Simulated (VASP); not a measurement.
A run of VASP 6.6.1:

INCAR

```
SYSTEM = CrBr2
PREC = Accurate ; ENCUT = 520
EDIFF = 1E-6 ; ISMEAR = 0
SIGMA = 0.05 ; LREAL = .False.
LASPH = .True. ; NELM = 100
ALGO = Normal ; ISIF = 2
LWAVE = .False. ; LCHARG = .True.
ISPIN = 2 ; MAGMOM = 3 -3 0 0 0 0
LORBIT = 11 ; LMAXMIX = 4
LDAU = .True. ; LDAUTYPE = 2
LDAUL = 2 -1 ; LDAUU = 7 0
LDAUJ = 0 0 ; LDAUPRINT = 1
GGA = PE ; LELF = .True.
LVHAR = .True. ; NBANDS = 39
```

The input KPOINTS:

```
Automatic mesh
0
Gamma
  5 5 5
  0 0 0
```

The input POSCAR:

```
CrBr2
1.0
   -1.9672986100      3.4074611500      6.3473219400
    3.9345972300      0.0000000000      6.3473219400
    1.9672986200      3.4074611500      0.0000000000
Cr Br
2 4
Direct
    0.0000000000      0.0000000000      0.0000000000
    0.5000000000      0.5000000000      0.5000000000
    0.2926666667      0.9593333333      0.3740000000
    0.7926666667      0.4593333333      0.8740000000
    0.2073333333      0.5406666667      0.1260000000
    0.7073333333      0.0406666667      0.6260000000
```

Potentials or basis: VASP PAW PBE potentials, release 64 (Cr_pv, Br).

The run is started by

```bash
$ cat potpaw_PBE.64/Cr_pv/POTCAR potpaw_PBE.64/Br/POTCAR > POTCAR
$ mpirun -np 1 vasp_std > vasp.out
```

Hardware: 1 thread of Intel(R) Xeon(R) 6975P-C (Granite Rapids), on a shared host.

How long does it take, and how much memory?

Wall time 7.1 min on 1 thread of Intel(R) Xeon(R) 6975P-C (Granite Rapids) (shared host), peak memory 0.57 GiB. Counts: scf iterations 23, k points 39.
